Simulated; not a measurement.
Input

```yaml
crystal:
  lattice:
    - [0.0, 1.9449117208, 1.9449117208]
    - [1.9449117208, 0.0, 1.9449117208]
    - [1.9449117208, 1.9449117208, 0.0]
  atoms:
    - { symbol: Re, position: [0.0, 0.0, 0.0] }
hamiltonian:
  xc: lda
  pseudopotentials:
    kind: paw
    paw:
      Re: "pseudopotentials/Re.paw"
basis:
  ecutwfc: 420
  fft_grid_basis: typed
kpoints:
  mp_grid: { grid: [14, 14, 14], shift: [0, 0, 0] }
magnetization:
  spin_polarized: false
scf:
  occupations: { method: fermi_dirac, width: 0.1 }
relax:
  max_steps: 60
  f_tol: 0.01
  cell: {}
output:
  write_density: true
  write_potential: true
  elf: true
  volumetric_format: npy
```

and its output:

```
Warning: the record states the generating functional pbe (its physics header spells it `PBE`), which answers neither for hamiltonian.xc's functional nor for the lda family's — results may be inconsistent (PPs are generated against a specific XC)
Engine: dft, aarch64-unknown-linux-gnu
Pseudopotentials: kind: paw
Pseudopotential: Re, paw, valence charge 15, recommended cutoff 420 eV (normal) 
Functional definition: SPW92
  exchange = slater_x
  correlation = pw_c
Crystal: 1 atoms, lattice volume = 14.714 Å³
Basis set: ecut = 420 eV, 283 PW (Γ)
Bands: 12, of which v1, the nominal top of the filled ones, is band 8 counted from 1 (7 counted from 0)
Symmetry: 48 space group operations
Space group: Fm-3m (ITA 225), of the structure as read, at distance tolerance 2.5e-5 Å
k-points: 104 of 2744
Non-local potential: Re, projectors of the file, l = 0: 3, l = 1: 2, l = 2: 2, l = 3: 1
PAW form: soft (Blöchl's): semilocal exchange-correlation on the pseudo side does not see the compensation charge
PAW frozen core: Re, regenerated for the run's functional, and the local potential with it (the file was generated under x = pbe(κ = 0.804, μ = 0.2195149727645171), c = pbe(β = 0.06672455060314922))
PAW one-centre angular grid: Re, 590 points (default); XC on 64 Gauss nodes
Initial density: superposition of atomic densities (neutral atoms: chi_scale 0, normalization atom), corrected by the library's trained network
Initial wavefunctions: pseudopotential atomic-orbital guess
Functional: x = slater, c = lda
SCF iter   1: F=—  HF=-10607.582595 eV  |F-HF|=—  |Δ(HF+E_count)|=         —  Δρ=8.36e-3  dr2=5.19e-3  ethr=1.77e-3  ⟨swp⟩=5.0  Hψ=6683  notcnv=0
SCF iter   2: F=—  HF=-10607.581228 eV  |F-HF|=—  |Δ(HF+E_count)|=   1.37e-3  Δρ=3.54e-3  dr2=4.15e-4  ethr=3.46e-5  ⟨swp⟩=1.6  Hψ=2280  notcnv=0
SCF iter   3: F=—  HF=-10607.581287 eV  |F-HF|=—  |Δ(HF+E_count)|=   5.91e-5  Δρ=1.11e-3  dr2=3.79e-5  ethr=2.76e-6  ⟨swp⟩=1.0  Hψ=1242  notcnv=0
SCF iter   4: F=—  HF=-10607.581297 eV  |F-HF|=—  |Δ(HF+E_count)|=   9.85e-6  Δρ=2.38e-5  dr2=1.86e-8  ethr=2.52e-7  ⟨swp⟩=1.0  Hψ=1242  notcnv=0
iter 5 did not close the SCF: its close was put off for the readings that it lacked (scf_convergence_deferred on its scf_iter line)
SCF iter   5: F=-10607.581297 eV  HF=-10607.581297 eV  |F-HF|=2.40e-10  |Δ(HF+E_count)|=   2.15e-8  Δρ=4.40e-6  dr2=6.14e-10  ethr=1.24e-10  ⟨swp⟩=2.1  Hψ=2054  notcnv=0
SCF iter   6: F=-10607.581297 eV  HF=-10607.581297 eV  |F-HF|=1.82e-12  |Δ(HF+E_count)|=  1.29e-10  Δρ=5.47e-7  dr2=6.27e-12  ethr=4.09e-12  ⟨swp⟩=4.2  Hψ=5655  notcnv=0
SCF 1 converged in 6 iterations: F = -10607.581297 eV  dr2 = 6.27e-12
relax step   1: F+E_penalty+E_count = -10607.58129670 eV  Δ(F+E_penalty+E_count) = +0.000e0 eV  max|allowed force component| = 0.000e0 eV/Å  Δτ_max = 0.0000 Å  P = -8.679 GPa  Ω = 14.714 Å³  (6 SCF iters, accepted)
...
Initial wavefunctions: pseudopotential atomic-orbital guess (no wavefunctions were taken with the density)
iter 1 solved again at ethr=3.90e-8 eV; its pass at ethr=3.10e-3 eV (dr2=5.85e-6 eV) is discarded
SCF iter   1: F=—  HF=-10607.590446 eV  |F-HF|=—  |Δ(HF+E_count)|=         —  Δρ=5.66e-5  dr2=1.07e-7  ethr=3.90e-8  ⟨swp⟩=3.0  Hψ=9861  notcnv=0
SCF iter   2: F=—  HF=-10607.590447 eV  |F-HF|=—  |Δ(HF+E_count)|=   8.08e-7  Δρ=2.56e-5  dr2=1.96e-8  ethr=7.13e-10  ⟨swp⟩=1.3  Hψ=1419  notcnv=0
SCF iter   3: F=—  HF=-10607.590447 eV  |F-HF|=—  |Δ(HF+E_count)|=   9.41e-9  Δρ=1.54e-6  dr2=2.03e-10  ethr=1.31e-10  ⟨swp⟩=2.0  Hψ=1994  notcnv=0
SCF iter   4: F=-10607.590447 eV  HF=-10607.590447 eV  |F-HF|=5.46e-12  |Δ(HF+E_count)|=  5.46e-12  Δρ=4.39e-7  dr2=4.96e-12  ethr=1.00e-12  ⟨swp⟩=6.0  Hψ=4951  notcnv=0
SCF 5 converged in 4 iterations: F = -10607.590447 eV  dr2 = 4.96e-12
relax step   5: F+E_penalty+E_count = -10607.59044654 eV  Δ(F+E_penalty+E_count) = +2.431e-4 eV  max|allowed force component| = 0.000e0 eV/Å  Δτ_max = 0.0000 Å  P = +0.024 GPa  Ω = 14.382 Å³  stress off target by 2.44e-2 GPa  SCF on the basis re-selected at this cell (its energy is not comparable with the rows above)  (4 SCF iters)
basis re-selected at this cell: Δ(F+E_penalty+E_count) = +2.431e-4 eV, ΔP = -0.009 GPa vs the last step (what re-selecting the basis moved, of the pressure what is left beyond the Pulay correction that the steps carried, after the strain that the cell walked since its last selection, with what the two solves' SCF thresholds leave and, on support functions, any second-order correction that the steps lacked; it is no measure of the basis error at this ecutwfc). This SCF's stress stands 2.44e-2 GPa from its target on what of the cell is left free (relax.cell.stress_tol is 5.00e-2 GPa) and its largest allowed force component is 0.00e0 eV/Å (relax.f_tol is 1.00e-2 eV/Å): within both
SCF converged after 4 iterations
Free energy (F): -10607.590447 eV
Harris-Foulkes:  -10607.590447 eV  (|F-HF|=5.46e-12)
Internal energy: -10607.558757 eV  (E = F + TS)
E sigma→0 (E₀):  -10607.574602 eV
Entropy (-TS):   -0.031689 eV (-31.689 meV/atom)
Fermi energy:    24.538982 eV
--- Per-component energies (eV) ---
  E_band       = -67.349595
  E_kinetic    = 543.637485
  E_local      = -745.207692  (includes V_loc(G=0)·N_el)
  E_nonlocal   = 53.953258
  E_hartree    = 267.284888
  E_xc         = -401.634945
  E_vxc        = -305.655984  (∫ρ·V_xc dr)
  E_paw        = -8401.911492  (= ΣΔE_a)
  E_vpaw       = -148.646365  (= ΣTr[D̂ρ^β])
  E_aug_tail   = -0.000080  (compensation charges beyond the density's cutoff)
  E_ewald      = -1923.999256
  E_core_change = 0.319076  (= ΣΔE_core)
  E_smearing   = -0.031689  (= −TS)
  E_closure    = 0.000000  (closes the sum)
  Σ components = -10607.590447   (vs F -10607.590447, Δ=0.00e0)
--- Forces (eV/Å), atoms counted from 1 ---
  atom   1  Re     0.00000000    -0.00000000     0.00000000
  max |Σ_I F_I| component: 1.31e-31 eV/Å
--- Stress (GPa, compression-positive) ---
        0.024388      -0.000000       0.000000
       -0.000000       0.024388       0.000000
        0.000000       0.000000       0.024388
  P = ⅓ Tr σ = 0.0244 GPa (0.244 kbar)
--- Band table (eV; the first three rows and the last of 104) ---
  k-point 0: bands = ["-55.4852", "-16.7033", "-16.7033", "-16.7033", "14.2955", "22.5561", "22.5561", "22.5561", "25.8480", "25.8480", "37.6523", "43.2877"]
  k-point 1: bands = ["-55.4788", "-16.7736", "-16.7123", "-16.7123", "14.5424", "22.3893", "22.6692", "22.6692", "25.7530", "25.7530", "38.1235", "42.3198"]
  k-point 2: bands = ["-55.4608", "-16.9674", "-16.7374", "-16.7374", "15.2319", "22.0098", "22.9294", "22.9294", "25.5934", "25.5934", "39.2274", "40.8219"]
  k-point 103: bands = ["-55.3116", "-17.6577", "-17.4886", "-17.2023", "19.2743", "20.5313", "22.0754", "24.9280", "29.3181", "34.8247", "34.9214", "36.0369"]
--- Relaxed structure (4 steps of the walk, 3 accepted, 1 SCFs on fresh bases) ---
  F+E_penalty+E_count = -10607.59044654 eV   max|allowed force component| = 0.000e0 eV/Å   (the final SCF, on the basis selected at the relaxed cell)
  cell:  # Å, volume = 14.3819 Å³
    - [0.0, 1.9301706270635501, 1.9301706270635501]
    - [1.9301706270635501, -1.315242905991174e-33, 1.9301706270635501]
    - [1.9301706270635501, 1.9301706270635501, -4.012605475905277e-34]
  atoms:
    - { symbol: Re, position: [0.0, 0.0, 0.0] }
```

The run behind this took 2.2 s (wall time) on 2 threads of Arm Neoverse V2. The host was shared, and the program was a development build.
